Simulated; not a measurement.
The calculation used DFT PBE, scalar-relativistic, plane waves, PAW. Settings: cutoff 420 eV, Γ-centred meshes spaced at most about 0.3 Å⁻¹, and about 0.25 Å⁻¹ or finer for metals (2π included), Gaussian smearing. No spin polarisation.

All energies are static (0 K, no zero-point motion).

Compare these two cells of La₃NO₂, each relaxed at this level.

A.

```cif
data_structure
_symmetry_space_group_name_H-M 'P-3m1'
_symmetry_Int_Tables_number 164
_cell_length_a 3.7801
_cell_length_b 3.7801
_cell_length_c 9.9143
_cell_angle_alpha 90.000
_cell_angle_beta 90.000
_cell_angle_gamma 120.000
_cell_volume 122.69
loop_
_atom_site_label
_atom_site_type_symbol
_atom_site_symmetry_multiplicity
_atom_site_Wyckoff_symbol
_atom_site_fract_x
_atom_site_fract_y
_atom_site_fract_z
_atom_site_occupancy
La1 La 1 b 0.00000 0.00000 0.50000 1
La2 La 2 d 0.33333 0.66667 0.85430 1
N1 N 1 a 0.00000 0.00000 0.00000 1
O1 O 2 d 0.66667 0.33333 0.38424 1
```

B.

```cif
data_structure
_symmetry_space_group_name_H-M 'I4/mmm'
_symmetry_Int_Tables_number 139
_cell_length_a 3.6941
_cell_length_b 3.6941
_cell_length_c 15.5469
_cell_angle_alpha 90.000
_cell_angle_beta 90.000
_cell_angle_gamma 90.000
_cell_volume 212.15
loop_
_atom_site_label
_atom_site_type_symbol
_atom_site_symmetry_multiplicity
_atom_site_Wyckoff_symbol
_atom_site_fract_x
_atom_site_fract_y
_atom_site_fract_z
_atom_site_occupancy
La1 La 4 e 0.50000 0.50000 0.33537 1
La2 La 2 b 0.50000 0.50000 0.00000 1
N1 N 2 a 0.00000 0.00000 0.00000 1
O1 O 4 e 0.50000 0.50000 0.16592 1
```

Question: Which is lower in energy, and by how much?

Answer: B is lower, by 78 meV/atom. A has space group P-3m1 (No. 164), 20.4 Å³/atom and no gap on its mesh; B has N and O ordered on rock salt sites, space group I4/mmm (No. 139), 17.7 Å³/atom and no gap. Counting N or O atoms around La (for each partner element, those within 1.25 times its shortest distance or 1.15 times the sum of covalent radii, where it is the nearest in units of that sum or under 1.3; a slash parts the counts of unlike sites), A has La 4/6 and B has La 6. The denser one is the lower, and pressure would at first widen the difference. In A, around La on a site of symmetry -3m lie 6 O at 2.47 Å; N is surrounded by 6 La at 2.62 Å; around O lie 4 La at 2.37–2.47 Å; 1 more site not described. In B, La on a site of symmetry 4mm is surrounded by 1 N at 2.56 Å and 5 O at 2.61–2.63 Å; N has 6 La at 2.56–2.61 Å; O has 6 La at 2.58–2.63 Å; 1 more site not described. Both come from invented guesses. The lowest form computed isn't among them: it has N and O ordered on rock salt sites, space group Immm (No. 71), 17.7 Å³/atom and lies 20 meV/atom below the best shown.

Cells relaxed within their symmetry can be saddle points. Some structure types and database cells were kept out of the candidates from the start, so a known form may be missing.
